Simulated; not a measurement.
# Relaxing MoP in the wurtzite type

First guess:

```
CELL_PARAMETERS angstrom
4.00627 0.00000 0.00000
-2.00313 3.46953 0.00000
0.00000 0.00000 6.53022
ATOMIC_POSITIONS crystal
Mo 0.33333 0.66667 0.00000
Mo 0.66667 0.33333 0.50000
P 0.33333 0.66667 0.37600
P 0.66667 0.33333 0.87600
```

All numbers below come from an electronic-structure code, DFT, PBE, PAW with the program's default frozen-core files, scalar-relativistic.

Cell and atoms relax within the symmetry of the start on a 10×10×5 k mesh with 0.05 eV Fermi–Dirac smearing.

The start is built from a prototype, known or not as a phase of this compound; the cutoff is 420 eV.

(1) What is the pressure of the first guess?

(2) What does it relax to?

(3) How much energy does the relaxation release?

Results:

(1) -12.94 GPa.

(2) a = 3.048 Å, b = 3.048 Å, c = 8.120 Å, α = 90.00°, β = 90.00°, γ = 120.00° (conventional cell), 16.33 Å³ per atom:
Space group P6_3mc (No. 186). a = 3.048 Å, b = 3.048 Å, c = 8.120 Å, α = 90.00°, β = 90.00°, γ = 120.00°
| atom | site | symmetry | x | y | z |
| --- | --- | --- | --- | --- | --- |
| Mo | 2b | 3m. | 0.3333 | 0.6667 | 0.0375 |
| P | 2b | 3m. | 0.3333 | 0.6667 | 0.3385 |

(3) 456 meV/atom.

The run behind this (4 atoms in its input) took 50 s of wall time on one thread (processor not recorded). The program was a development build.
